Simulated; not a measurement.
## Guessed and relaxed cells of Al₂H

This trial cell of Al₂H was written down by chemical analogy (I4_1/amd, No. 141). Its size is a guess.

POSCAR.start

```
Al H
1.0
    -2.05000    2.05000    4.42500
     2.05000   -2.05000    4.42500
     2.05000    2.05000   -4.42500
Al H
4 2
Direct
  0.99000 0.49000 0.50000
  0.51000 0.01000 0.50000
  0.24000 0.24000 0.00000
  0.76000 0.76000 0.00000
  0.00000 0.00000 0.00000
  0.75000 0.25000 0.50000
```

All numbers below come from DFT PBE, scalar-relativistic, plane waves, PAW. Cutoff 420 eV, Gaussian smearing, Γ-centred meshes. Cell and atoms relax first on a coarse mesh, the cell is then made exact in the group found at 0.06 to 0.08 Å, and last on a converged mesh; the steps can't lower the symmetry of their start. No spin polarisation.

POSCAR.end

```
Al H
1.0
    -2.10064    2.10064    4.04577
     2.10064   -2.10064    4.04577
     2.10064    2.10064   -4.04577
Al H
4 2
Direct
  0.01190 0.51190 0.50000
  0.48810 0.98810 0.50000
  0.26190 0.26190 0.00000
  0.73810 0.73810 0.00000
  0.00000 0.00000 0.00000
  0.75000 0.25000 0.50000
```

The symmetry stays I4_1/amd (No. 141). The end has the anti-anatase type. The volume per atom shrinks by 4.0 %, from 12.4 to 11.9 Å³. The shortest distance goes from 2.05 Å (Al–H) to 2.10 Å (Al–H). The ratio c/a of the conventional cell changes by a factor of 0.89.

* Volume per atom: 11.90 Å³
* Density: 2.56 g/cm³
* Formation energy: +0.26 eV/atom
* Gap on the 10×10×10 mesh of the 6-atom cell: 0 eV (a metal)

Formation energies are uncorrected and refer to the elements' standard structures at the same level (H₂ as a molecule). The separate elements lie lower, so it is unstable against them.

The last run used Gaussian smearing of 0.10 eV. With hydrogen, zero-point motion can shift formation energies by some tens of meV/atom. A structure relaxed within its symmetry needn't be a true minimum. Another cell of the same search, in R-3m, lies 127 meV/atom lower, so this cell isn't the stable form at this level.

Cost: 3 of the runs behind this (PBE cell relaxation; inputs of 6 atoms) needed 14 s to 1.7 min of wall time each, on one thread of Arm Neoverse V2. Launch command: `dft run input.yaml --threads 1 --pin off --max-ram 2560MiB --backend cpu --events-out ev --progress --plain --runs-dir out`. The hosts were shared, so the times are rough. The program was a development build.
